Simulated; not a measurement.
The calculation used DFT PBE, scalar-relativistic, plane waves, PAW. All cells share a 420 eV cutoff and Γ-centred k meshes spaced at most about 0.3 Å⁻¹ (about 0.25 or finer for metals, 2π included). Collinear spin in cells that started with moments and kept them past the coarse steps, no spin elsewhere.

Temperature and zero-point effects are left out. All come from trial cells, and lower structures may exist.

Task: Order these relaxed structures of Mg2C by energy, lowest first, with the energy over the lowest of them.
1. Space group P-3m1 (No. 164), trigonal, a = 3.510 Å, c = 4.978 Å. Mg has 3 C at 2.23 Å and 3 Mg at 2.77 Å; C has 6 Mg at 2.23 Å.
2. Space group P-6m2 (No. 187), hexagonal, a = 3.501 Å, c = 9.554 Å. Mg on a site of symmetry 3m is surrounded by 3 C at 2.53 Å, 3 Mg at 3.02 Å, 3 Mg at 3.24 Å and 6 Mg at 3.50 Å; Mg on a site of symmetry -6m2 has 6 C at 2.15 Å, 6 Mg at 3.02 Å and 6 Mg at 3.50 Å; Mg on a second site of symmetry -6m2 has 6 Mg at 3.24 Å, 6 Mg at 3.50 Å and 2 C at 4.06 Å; C has 1 C at 1.44 Å, 3 Mg at 2.15 Å, 3 Mg at 2.53 Å, 6 C at 3.50 Å, 3 Mg at 3.59 Å, 6 C at 3.78 Å and 4 Mg at 4.06–4.11 Å.

Result: 2 (0 meV/atom), 1 (172 meV/atom). Forms: 2 P-6m2; 1 anti-cadmium iodide type, P-3m1. Counting C atoms around Mg (those within 1.25 times the shortest such distance or 1.15 times the sum of covalent radii, 1.27 where that leaves under three; the shortest distance is added where it exceeds 1.18 times the sum of covalent radii; a slash parts the counts of unlike sites): cell 2 has Mg 2 from 4.1 Å/3/6; cell 1 has Mg 3. Cell 2 holds C–C pairs (shortest 1.44 Å); in cell 1 the shortest C–C distance is 3.51 Å. Even the lowest lies +0.36 eV/atom against the elements.

Weakly bound directions are ill-defined at this level, which has no dispersion term (P-3m1), and this can change margins and order among such cells. Cells relaxed within their symmetry can be saddle points. Some candidate types were left out of the draw beforehand, so a known form may be missing.

Cost: of two of the runs behind this (PBE cell relaxation; inputs of 3 to 6 atoms), the shorter took 2.5 min of wall time and the longer 6.1 min, on one thread of Intel Xeon at 2.5 GHz (Skylake/Cascade Lake). Launch command: `dft run input.yaml --threads 1 --pin off --max-ram 2560MiB --backend cpu --events-out ev --progress --plain --runs-dir out`. The hosts were shared, so the times are rough. The program was a development build.
